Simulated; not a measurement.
Method: DFT PBE, scalar-relativistic, plane waves, PAW. All cells share a 420 eV cutoff and Γ-centred k meshes spaced at most about 0.3 Å⁻¹ (about 0.25 or finer for metals, 2π included). No spin polarisation.

Each guess is relaxed in cell and atoms at zero pressure, on a coarse mesh first where it starts far from rest and then on a converged one. The steps can't lower the symmetry of the start, but it can rise. Energies are static (0 K, no zero-point motion).

Two unrelaxed guesses for Li4Co:

A. (collinear spin from parallel moments)

```yaml
crystal:
  lattice:
    - [3.46714, 0.00000, 0.00000]
    - [0.00000, 3.46714, 0.00000]
    - [0.00000, 0.00000, 3.46714]
  atoms:
    - { symbol: Li, position: [0.50000, 0.00000, 0.00000] }
    - { symbol: Li, position: [0.00000, 0.50000, 0.00000] }
    - { symbol: Li, position: [0.00000, 0.00000, 0.50000] }
    - { symbol: Li, position: [0.50000, 0.50000, 0.50000] }
    - { symbol: Co, position: [0.00000, 0.00000, 0.00000] }
```

B. (collinear spin from parallel moments)

```yaml
crystal:
  lattice:
    - [-2.36770, 2.36770, 2.36770]
    - [2.36770, -2.36770, 2.36770]
    - [2.36770, 2.36770, -2.36770]
  atoms:
    - { symbol: Li, position: [0.00000, 0.00000, 0.50000] }
    - { symbol: Li, position: [0.50000, 0.00000, 0.00000] }
    - { symbol: Li, position: [0.50000, 0.50000, 0.50000] }
    - { symbol: Li, position: [0.00000, 0.50000, 0.00000] }
    - { symbol: Co, position: [0.00000, 0.00000, 0.00000] }
```

Question: Where do they end, and which end is lower?

Answer: B ends lower, by 50 meV/atom. A: Pm-3m at 8.3 Å³/atom → Pm-3m at 19.5 Å³/atom; B: Im-3m at 10.6 Å³/atom → Im-3m at 18.6 Å³/atom. Counting all near atoms (those within 1.25 times the shortest distance at each site; a plus sign parts nearer from farther groups; a slash parts the counts of unlike sites), the end of A has Li 2/12+8, Co 6 and the end of B has Li 2+6, Co 8. End of A. Conventional cell: a = 4.606 Å. Li on a site of symmetry 4/mmm is surrounded by 2 Co at 2.30 Å and 12 Li at 3.26 Å; Li on a site of symmetry m-3m has 12 Li at 3.26 Å; Co is surrounded by 6 Li at 2.30 Å. End of B. Conventional cell: a = 5.703 Å. Li has 2 Co at 2.47 Å and 6 Li at 2.85 Å; around Co lie 8 Li at 2.47 Å.

Ends held by symmetry can be saddle points. Even the lowest of the cells shown lies +0.49 eV/atom against the elements. Some structure types and database cells were kept out of the candidates from the start, so a known form may be missing.
